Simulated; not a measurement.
Method: DFT PBE, scalar-relativistic, plane waves, PAW. All cells share a 420 eV cutoff and Γ-centred k meshes spaced at most about 0.3 Å⁻¹ (about 0.25 or finer for metals, 2π included). No spin polarisation.

All energies are static (0 K, no zero-point motion).

Two relaxed structures of HfZr2Te6:

A.

```yaml
crystal:
  lattice:
    - [3.44681, 1.99002, 7.10349]
    - [-3.44681, 1.99002, 7.10349]
    - [0.00000, -3.98004, 7.10349]
  atoms:
    - { symbol: Zr, position: [0.66669, 0.66669, 0.66669] }
    - { symbol: Zr, position: [0.33331, 0.33331, 0.33331] }
    - { symbol: Hf, position: [0.00000, 0.00000, 0.00000] }
    - { symbol: Te, position: [0.41506, 0.08389, 0.75261] }
    - { symbol: Te, position: [0.75261, 0.41506, 0.08389] }
    - { symbol: Te, position: [0.08389, 0.75261, 0.41506] }
    - { symbol: Te, position: [0.24739, 0.58494, 0.91612] }
    - { symbol: Te, position: [0.58494, 0.91612, 0.24739] }
    - { symbol: Te, position: [0.91612, 0.24739, 0.58494] }
```

B.

```yaml
crystal:
  lattice:
    - [6.89442, 0.00000, 0.00000]
    - [-3.44721, 5.97074, 0.00000]
    - [0.00000, 0.00000, 7.11338]
  atoms:
    - { symbol: Zr, position: [0.33333, 0.66667, 0.00000] }
    - { symbol: Zr, position: [0.66667, 0.33333, 0.00000] }
    - { symbol: Hf, position: [0.00000, 0.00000, 0.00000] }
    - { symbol: Te, position: [0.66874, 0.00000, 0.74895] }
    - { symbol: Te, position: [0.33126, 0.33126, 0.74895] }
    - { symbol: Te, position: [0.00000, 0.66874, 0.74895] }
    - { symbol: Te, position: [0.33126, 0.00000, 0.25105] }
    - { symbol: Te, position: [0.00000, 0.33126, 0.25105] }
    - { symbol: Te, position: [0.66874, 0.66874, 0.25105] }
```

Question: Which arrangement of the elements on these sites is preferred, and by what margin?

Answer: They are level within the accuracy (under 1 meV/atom apart). The two share one framework of sites and differ in which element sits where. A has Zr and Hf ordered on cadmium iodide sites, space group R-3 (No. 148), 32.5 Å³/atom and no gap on its mesh; B has Zr and Hf ordered on cadmium iodide sites, space group P-31m (No. 162), 32.5 Å³/atom and no gap. Counting Te atoms around Hf and Zr (those within 1.25 times the shortest such distance or 1.15 times the sum of covalent radii), A and B both have Hf 6, Zr 6. In A, Zr has 6 Te at 2.92 Å; Hf has 6 Te at 2.90 Å; Te is surrounded by 1 Hf at 2.90 Å and 2 Zr at 2.92 Å. In B, around Zr lie 6 Te at 2.92 Å; around Hf lie 6 Te at 2.90 Å; Te is surrounded by 1 Hf at 2.90 Å and 2 Zr at 2.92 Å. Both come from invented guesses.

For metals, differences of a few meV/atom aren't resolved. No dispersion correction is applied, so the spacing and binding between layers, chains or molecules are poorly described (R-3, P-31m), and this can change margins and order among such cells. Spin–orbit coupling, which can matter for Hf and Te, is left out. Cells relaxed within their symmetry can be saddle points.
